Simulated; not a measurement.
A crystal relaxed with r2SCAN+rVV10 in a PAW code has space group R3m:H (No. 160) and a = 3.565 Å, c = 18.518 Å.

| atom | site | x | y | z |
| --- | --- | --- | --- | --- |
| Xx | 3a | 0.0000 | 0.0000 | 0.0001 |
| S | 3a | 0.3333 | 0.6667 | 0.2488 |
| S | 3a | 0.6667 | 0.3333 | 0.0844 |

With r2SCAN the valence top lies at Γ and the conduction bottom at k = (1/8, 1/8, -1/2), 0.46 eV higher; the smallest vertical gap, at L–Γ (0.30 of the way from L), is 1.28 eV. With HSE06 the valence top lies at Γ and the conduction bottom at k = (1/4, 1/4, -3/8), 0.94 eV higher; the smallest vertical gap, at L–Γ (0.30 of the way from L), is 1.82 eV. Meshes: r2SCAN 8×8×8, HSE06 6×6×6.

Task: Which element is Xx?
A. Ti
B. Zr
C. Sn
D. Hf

Result: B. Xx is Zr: ZrS2 in the 3R-MoS2 structure. Zr is surrounded by 6 S at 2.58–2.59 Å; S is surrounded by 3 Zr at 2.59 Å; S is surrounded by 3 Zr at 2.58 Å.

The cell comes from a prototype generator: it can be a known phase or a hypothetical one. Spin polarisation is off.

Where an edge lies off the special points, it is a point of the mesh or the k point where a search put PBE's edge or least direct gap, reused for the other functionals, whose own edges may lie a little apart.

Coordinates of k points refer to the reciprocal vectors of the primitive cell of the runs.

Run times: 7 timed runs behind this (inputs of 3 atoms) took 7.9 s to 6.8 min of wall time each (median 44 s), on 2 threads (processor not recorded). Among them: PBE band structure, 11 s; r2SCAN single point, 20 s; r2SCAN+rVV10 relaxation, 2.6 min; HSE06 single point, 6.8 min. The times give a sense of scale, and aren't a controlled comparison. The program was a development build.
